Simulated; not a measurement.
# LaSc₃B₄O₁₂: ¹³⁹La NMR of the central transition

Cell: a COD entry, ions relaxed with PBE at fixed cell.

```cif
data_LaSc3B4O12
_symmetry_space_group_name_H-M 'R32:H'
_symmetry_Int_Tables_number 155
_cell_length_a 9.8190
_cell_length_b 9.8190
_cell_length_c 7.9870
_cell_angle_alpha 90.000
_cell_angle_beta 90.000
_cell_angle_gamma 120.000
loop_
_atom_site_label
_atom_site_type_symbol
_atom_site_symmetry_multiplicity
_atom_site_Wyckoff_symbol
_atom_site_fract_x
_atom_site_fract_y
_atom_site_fract_z
La La 3 a 0.0000 0.0000 0.0000
Sc Sc 9 d 0.1596 0.3333 0.3333
B5 B 9 e 0.0000 0.5153 0.5000
B8 B 3 b 0.0000 0.0000 0.5000
O9 O 9 e 0.0000 0.3739 0.5000
O12 O 9 e 0.1416 0.1416 0.5000
O15 O 18 f 0.1378 0.6574 0.4866
```

One atom of each set is listed; the run and its k-mesh use a cell of 20 atoms with edges of 6.26, 6.26, 6.26 Å.

Level of theory: DFT, r2SCAN, plane waves and PAW, scalar-relativistic, 500 eV cutoff, Γ-centred 4×4×4 k-points, Fermi–Dirac smearing 0.02 eV.

¹³⁹La has I = 7/2 and Q = 206.0 mb (Pyykkö 2018); at 7.05 T its Larmor frequency is ν₀ = 42.7 MHz (from the bare nuclear moment; shielding lowers the observed one by a per cent or two). Only the quadrupole interaction is simulated: positions count from each site's isotropic chemical shift, and shift anisotropy, dipolar and J coupling are left out.

Q: Give C_Q, η, the quadrupolar product P_Q = |C_Q|(1 + η²/3)^½, the second-order isotropic shift and the breadth of the pattern (static powder) for each La site.

A: 

```csv
site,first shell,C_Q (MHz),η,P_Q (MHz),δ_QIS (ppm),breadth (kHz)
La,6 O at 2.36 Å,-86.9,0.00,86.9,-10552,2349
```

δ_QIS = −(ν_Q²/30ν₀²)[I(I+1) − 3/4](1 + η²/3) × 10⁶ ppm with ν_Q = 3|C_Q|/[2I(2I−1)]; it falls as 1/B₀² in ppm, and the breadth as 1/B₀ in kHz.

An axis of threefold or higher order runs through La, so V_zz lies along it and η is zero.

At this cell the principal stresses reach 8 GPa in size with r2SCAN, which can matter for small gradients. The largest force is 0.3 eV/Å, so the atoms aren't at the calculated equilibrium and relaxing them would move these values. Without spin–orbit coupling (the program notes it for La) the gradients can shift by some per cent, and by up to a factor of two, as the program warns.

Run time: the run behind this (20 atoms in its input) needed 91 s of wall time on one thread of Arm Neoverse V1. Command: `dft run input.yaml --threads 1 --pin off --max-ram 3072MiB --backend cpu --events-out ev --progress --plain --runs-dir out`. The host was shared, so the time is rough. The program was a development build.
